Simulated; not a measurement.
All numbers below come from an electronic-structure code, DFT PBE, scalar-relativistic, plane waves, PAW. All cells share a 420 eV cutoff and Γ-centred k meshes spaced at most about 0.3 Å⁻¹ (about 0.25 or finer for metals, 2π included). No spin polarisation.

These are static total energies at zero pressure.

Task: Order these relaxed structures of Si4P by energy, lowest first, with the energy over the lowest of them.
A.

```cif
data_structure
_symmetry_space_group_name_H-M 'P-6m2'
_symmetry_Int_Tables_number 187
_cell_length_a 3.6725
_cell_length_b 3.6725
_cell_length_c 9.8610
_cell_angle_alpha 90.000
_cell_angle_beta 90.000
_cell_angle_gamma 120.000
_cell_volume 115.18
loop_
_atom_site_label
_atom_site_type_symbol
_atom_site_symmetry_multiplicity
_atom_site_Wyckoff_symbol
_atom_site_fract_x
_atom_site_fract_y
_atom_site_fract_z
_atom_site_occupancy
Si1 Si 2 h 0.33333 0.66667 0.76235 1
Si2 Si 1 d 0.33333 0.66667 0.50000 1
Si3 Si 1 c 0.33333 0.66667 0.00000 1
P1 P 1 f 0.66667 0.33333 0.50000 1
```

B.

```cif
data_structure
_symmetry_space_group_name_H-M 'P6/mmm'
_symmetry_Int_Tables_number 191
_cell_length_a 4.3731
_cell_length_b 4.3731
_cell_length_c 6.8448
_cell_angle_alpha 90.000
_cell_angle_beta 90.000
_cell_angle_gamma 120.000
_cell_volume 113.36
loop_
_atom_site_label
_atom_site_type_symbol
_atom_site_symmetry_multiplicity
_atom_site_Wyckoff_symbol
_atom_site_fract_x
_atom_site_fract_y
_atom_site_fract_z
_atom_site_occupancy
Si1 Si 2 c 0.33333 0.66667 0.00000 1
Si2 Si 2 e 0.00000 0.00000 0.33300 1
P1 P 1 a 0.00000 0.00000 0.00000 1
```

Result: A (0 meV/atom), B (21 meV/atom). Forms: A P-6m2; B P6/mmm. Counting Si atoms around P (those within 1.25 times the shortest such distance or 1.15 times the sum of covalent radii, 1.27 where that leaves under three; a plus sign parts nearer from farther groups): A has P 3; B has P 2+6. A holds Si–Si units of three or more atoms (shortest 2.34 Å); B holds Si–Si nets (shortest 2.29 Å). Both come from invented guesses. Shaken at random and relaxed again, A falls into a cell with space group Fddd (No. 70), 0.87 eV/atom lower, so it is a saddle point or a shallow minimum. The lowest form computed isn't among them: it has space group C2/m (No. 12), 15.9 Å³/atom and lies 0.87 eV/atom below the best shown. Even the lowest of the cells shown lies +1.13 eV/atom against the elements.

The k mesh leaves some 4 meV/atom of noise in the energy of each metallic cell. Cells without such a test can be saddle points. Some structure types and database cells were kept out of the candidates from the start, so a known form may be missing.
